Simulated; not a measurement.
An input:

```yaml
crystal:
  lattice:
    - [-1.4149597598, 1.4149597598, 1.4149597598]
    - [1.4149597598, -1.4149597598, 1.4149597598]
    - [1.4149597598, 1.4149597598, -1.4149597598]
  atoms:
    - { symbol: Cr, position: [0.0, 0.0, 0.0] }
hamiltonian:
  xc: r2scan
  pseudopotentials:
    kind: paw
    paw:
      Cr: "pseudopotentials/Cr.paw"
basis:
  ecutwfc: 500
  fft_grid_basis: typed
kpoints:
  mp_grid: { grid: [8, 8, 8], shift: [0, 0, 0] }
magnetization:
  spin_polarized: false
scf:
  occupations: { method: fermi_dirac, width: 0.1 }
```

Terminal output

```
Engine: dft, x86_64-unknown-linux-gnu
Pseudopotentials: kind: paw
Pseudopotential: Cr, paw, valence charge 14, recommended cutoff 500 eV (meta_gga) 
Functional definition: r2SCAN
  parameter k0 = 0.174
  parameter k1 = 0.065
  parameter a1 = 4.9479
  exchange = r2scan_x(k0 = k0, k1 = k1, a1 = a1)
  correlation = r2scan_c
Crystal: 1 atoms, lattice volume = 11.332 Å³
Basis set: ecut = 500 eV, 321 PW (Γ), exchange–correlation on 72×72×72 points (64 copies of the dense FFT grid, shifted against one another)
Bands: 11, of which v1, the nominal top of the filled ones, is band 7 counted from 1 (6 counted from 0)
Symmetry: 48 space group operations
Space group: Im-3m (ITA 229), of the structure as read, at distance tolerance 2.2e-5 Å
k-points: 29 of 512
Non-local potential: Cr, projectors of the file, l = 0: 3, l = 1: 2, l = 2: 3, l = 3: 1
PAW form: soft (Blöchl's): semilocal exchange-correlation on the pseudo side does not see the compensation charge
PAW frozen core: Cr, regenerated for the run's functional (the file was generated under x = pbe(κ = 0.804, μ = 0.2195149727645171), c = pbe(β = 0.06672455060314922))
PAW one-centre angular grid: Cr, 590 points (default); XC on 160 Gauss nodes
Initial density: superposition of atomic densities (neutral atoms: chi_scale 0, normalization atom), corrected by the library's trained network
Initial wavefunctions: pseudopotential atomic-orbital guess
Functional: x = r2scan, c = r2scan; τ floored in thin density (d = 2e-4 eV/Å³)
SCF iter   1: F=—  HF=-3382.466376 eV  |F-HF|=—  |Δ(HF+E_count)|=         —  Δρ=1.84e-2  dr2=2.71e-2  dr2_τ=1.22e-2  ethr=1.77e-3  ⟨swp⟩=4.1  Hψ=1570  notcnv=0
SCF iter   2: F=—  HF=-3382.462635 eV  |F-HF|=—  |Δ(HF+E_count)|=   3.74e-3  Δρ=1.04e-2  dr2=7.12e-3  dr2_τ=5.67e-4  ethr=1.94e-4  ⟨swp⟩=2.9  Hψ=862  notcnv=0
SCF iter   3: F=—  HF=-3382.460801 eV  |F-HF|=—  |Δ(HF+E_count)|=   1.83e-3  Δρ=2.93e-3  dr2=1.70e-4  dr2_τ=1.44e-4  ethr=5.09e-5  ⟨swp⟩=2.6  Hψ=583  notcnv=0
SCF iter   4: F=—  HF=-3382.461206 eV  |F-HF|=—  |Δ(HF+E_count)|=   4.06e-4  Δρ=1.75e-4  dr2=2.12e-6  dr2_τ=9.18e-7  ethr=1.21e-6  ⟨swp⟩=2.1  Hψ=512  notcnv=0
SCF iter   5: F=—  HF=-3382.461196 eV  |F-HF|=—  |Δ(HF+E_count)|=   1.08e-5  Δρ=5.06e-5  dr2=1.44e-7  dr2_τ=1.15e-8  ethr=1.52e-8  ⟨swp⟩=2.1  Hψ=502  notcnv=0
SCF iter   6: F=-3382.461196 eV  HF=-3382.461196 eV  |F-HF|=1.48e-9  |Δ(HF+E_count)|=   8.85e-9  Δρ=8.51e-6  dr2=3.87e-9  dr2_τ=2.10e-10  ethr=7.14e-10  ⟨swp⟩=2.0  Hψ=638  notcnv=0
SCF 1 converged in 6 iterations: F = -3382.461196 eV  dr2 = 3.87e-9
SCF converged after 6 iterations
Free energy (F): -3382.461196 eV
Harris-Foulkes:  -3382.461196 eV  (|F-HF|=1.48e-9)
Internal energy: -3382.448528 eV  (E = F + TS)
E sigma→0 (E₀):  -3382.454862 eV
Entropy (-TS):   -0.012668 eV (-12.668 meV/atom)
Fermi energy:    19.632868 eV
--- Per-component energies (eV) ---
  E_band       = -156.684856
  E_kinetic    = 343.873643
  E_local      = -1154.745268  (includes V_loc(G=0)·N_el)
  E_nonlocal   = 78.341935
  E_hartree    = 505.294449
  E_xc         = -138.301162
  E_vxc        = -201.235237  (∫ρ·V_xc dr)
  E_paw        = -1201.902979  (= ΣΔE_a)
  E_vpaw       = -246.187506  (= ΣTr[D̂ρ^β])
  E_aug_tail   = 0.000234  (compensation charges beyond the density's cutoff)
  E_vtau       = 12.675905  (kinetic-family band-sum trace: ∫τ·v_τ [+ j·A + Jᵃ·Aᵃ] dr)
  E_ewald      = -1814.737052
  E_core_change = -0.272327  (= ΣΔE_core)
  E_smearing   = -0.012668  (= −TS)
  E_closure    = -0.000000  (closes the sum)
  Σ components = -3382.461196   (vs F -3382.461196, Δ=0.00e0)
```

The run behind this took 0.39 s of wall time on 4 threads (processor not recorded). The program was a development build.
